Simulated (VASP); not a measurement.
# Pt: relaxation of the cell

Pt, Fm-3m (no. 225), 1 atom in the cell. PBEsol; PAW potentials Pt_sv_GW (PBE set).

What the run is for: choice of potentials; Relaxation passes: 2.

## Input

INCAR.step1:
```
SYSTEM = Pt
GGA = PS ; ISMEAR = 1
SIGMA = 0.1 ; LWAVE = .FALSE.
LCHARG = .FALSE. ; NSW = 60
PREC = Accurate ; LASPH = .TRUE.
LREAL = .FALSE. ; ALGO = Normal
EDIFF = 1E-7 ; NELM = 120
GGA_COMPAT = .FALSE. ; IBRION = 2
ISIF = 3 ; EDIFFG = -0.005
NELMIN = 4 ; ENCUT = 500
```

INCAR.step3, as INCAR.step1 but for:
```
- NSW = 60
- IBRION = 2
- ISIF = 3
- EDIFFG = -0.005
- NELMIN = 4
+ ISIF = 2
```

KPOINTS:
```
k-points
0
Gamma
  14 14 14
```

POSCAR.step1:
```
Pt
1.0
    0.0000000000      1.9609000000      1.9609000000
    1.9609000000      0.0000000000      1.9609000000
    1.9609000000      1.9609000000      0.0000000000
Pt
1
Direct
    0.0000000000      0.0000000000      0.0000000000
```

Commands (each step's output is kept before the next begins):
```
cat potpaw_PBE.64/Pt_sv_GW/POTCAR > POTCAR
cp INCAR.step1 INCAR
cp POSCAR.step1 POSCAR
mpirun -np 1 vasp_std > vasp.out
cp CONTCAR POSCAR
mpirun -np 1 vasp_std > vasp.out
cp CONTCAR POSCAR
cp INCAR.step3 INCAR
mpirun -np 1 vasp_std > vasp.out
```

## Result

- Volume (A^3): 14.856
- Pressure left (GPa): 0.00
- Ionic steps: 7
- SCF steps in all: 78

Ionic steps, the passes one after another, each with its plane waves set up anew:

| Step | Energy (eV) | Volume (A^3/atom) | Pressure (GPa) | SCF steps |
|---|---|---|---|---|
| 1 | -6.94958 | 15.0798 | -4.37 | 12 |
| 2 | -6.92136 | 14.2005 | 15.92 | 11 |
| 3 | -6.95260 | 14.8647 | -0.07 | 10 |
| 4 | -6.95261 | 14.8604 | 0.01 | 7 |
| 5 | -6.94787 | 14.8604 | -0.10 | 12 |
| 6 | -6.94785 | 14.8411 | 0.31 | 7 |
| 7 | -6.94787 | 14.8558 | 0.01 | 7 |

The volume after each pass is 14.8604, 14.8558 A^3/atom.

VASP 6.6.1 took 50 s on 1 core (AMD EPYC 9R45 (Zen 5)), a shared host.
